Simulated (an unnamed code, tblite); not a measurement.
## A script for MgCd3Te4 (GFN1-xTB)

These are simulated results from tblite 0.8.0, not measurements. The cell was built from a prototype and was relaxed with r2SCAN in plane waves (unnamed code). It may be hypothetical. All runs are without spin polarisation.

Space group P-43m (No. 215), cubic; conventional cell a = 6.534 Å, 34.88 Å³ an atom. Around Mg lie 4 Te at 2.80 Å; around Te lie 1 Mg at 2.80 Å and 3 Cd at 2.84 Å; around Cd lie 4 Te at 2.84 Å.

tblite solves periodic systems at the zone centre alone, so the script builds a cluster of 2×2×2 conventional cells (64 atoms), which folds in a coarse mesh of k points.

The script, run.py:

```python
import json
from ase import Atoms
from ase.build import make_supercell
from ase.units import Bohr, GPa, Hartree
from tblite.interface import Calculator

atoms = Atoms(['Mg', 'Te', 'Cd', 'Te', 'Cd', 'Te', 'Cd', 'Te'],
              cell=[[6.53440154, 0.0, 0.0], [0.0, 6.53440154, 0.0], [0.0, 0.0, 6.53440154]],
              scaled_positions=[[0.0, 0.0, 0.0], [0.247349148, 0.247349148, 0.247349148], [0.5, 0.5, 0.0], [0.752650852, 0.752650852, 0.247349148], [0.5, 0.0, 0.5], [0.752650852, 0.247349148, 0.752650852], [0.0, 0.5, 0.5], [0.247349148, 0.752650852, 0.752650852]],
              pbc=True)
cluster = make_supercell(atoms, [[2, 0, 0], [0, 2, 0], [0, 0, 2]])
calc = Calculator('GFN1-xTB', cluster.numbers, cluster.positions / Bohr, lattice=cluster.cell[:] / Bohr, periodic=cluster.pbc)
calc.set('temperature', 0.02 / Hartree)
calc.set('max-iter', 150)
res = calc.singlepoint()
levels = res.get('orbital-energies') * Hartree
nv = round(res.get('orbital-occupations').sum() / 2)
cells = len(cluster) // len(atoms)
out = {'energy_per_cell': res.get('energy') * Hartree / cells, 'homo': levels[nv - 1], 'lumo': levels[nv],
       'stress': (-res.get('virial') * Hartree / cluster.get_volume() / GPa).tolist(), 'charges': res.get('charges')[:len(atoms)].tolist(), 'electrons': 2 * nv / cells}
json.dump(out, open('results.json', 'w'))
for key, value in out.items():
    print(key, value)
```

Command: `python run.py`.

What it printed:

```
------------------------------------------------------------
  cycle        total energy    energy error   density error
------------------------------------------------------------
      1     -150.4509756576  -1.5018870E+02   5.6363802E-01
      2     -150.5781435774  -1.2716792E-01   2.9419005E-01
      3     -150.2279470175   3.5019656E-01   2.6684892E-01
      4     -151.1752411450  -9.4729413E-01   3.3405745E-02
      5     -151.1943461623  -1.9105017E-02   5.5862473E-03
      6     -151.1947094351  -3.6327279E-04   2.4293307E-03
      7     -151.1947100228  -5.8764880E-07   2.3292908E-03
      8     -151.1947873537  -7.7330909E-05   2.4785250E-04
      9     -151.1947881810  -8.2737611E-07   6.3491404E-05
     10     -151.1947882371  -5.6034452E-08   1.4719465E-05
------------------------------------------------------------

energy_per_cell -514.277468448957
homo -9.112487343250121
lumo -8.995928166807262
stress [[-0.1515594035921751, 8.939215615914285e-07, 8.93921598402091e-07], [8.939215617350081e-07, -0.1515594035921655, 8.939215512035832e-07], [8.939215983419487e-07, 8.939215515140377e-07, -0.15155940359217235]]
charges [0.19443818790733136, -0.13639649970997514, 0.11703975292589897, -0.136401634580567, 0.11703975292589641, -0.13640163458055013, 0.11703975292589675, -0.13640163458055266]
electrons 32.0
```

The cycle table is in hartree for the whole cluster, and the lines after it are in eV (the energy for one cell). The printed stress is in GPa and positive in compression, and the pressure is its mean diagonal.

GFN1-xTB gives a gap of 0.12 eV. On the same cell, plane-wave PBE (unnamed code, 4×4×4 k points and the special points) gives a gap of 1.09 eV and r2SCAN a gap of 1.61 eV; on shared hosts these took about 26 and 47 core-seconds on the 8-atom cell. Spin-orbit coupling, left out in all these runs, can cut or reorder the gap by tenths of an eV, up to about 1 eV with Pb or Bi. xTB was fitted to molecules, so gaps, charges and pressures of solids can be far off, and the gap also depends on the size of the cluster.

The same script was run on cells scaled at fixed shape and fractional coordinates:

```tsv
volume (Å³/atom)	energy (meV/atom)	pressure (GPa, positive in compression)	gap (eV)
30.69	79.6	7.22	0.93
32.78	15.9	2.82	0.46
34.88	0.0	-0.15	0.12
36.97	13.8	-1.86	0.00
39.06	48.7	-3.46	0.00
```

A Birch-Murnaghan fit puts the minimum at 34.80 Å³/atom, 0.2 % below the given cell, with a bulk modulus of 39.4 GPa at fixed shape.

xTB was fitted mostly to molecules, and a small cluster samples few k points, so gaps, pressures and kinks along a curve can be far from a solid's.

Spin-orbit coupling is left out, which matters wherever the heavy atoms make up the band edges.
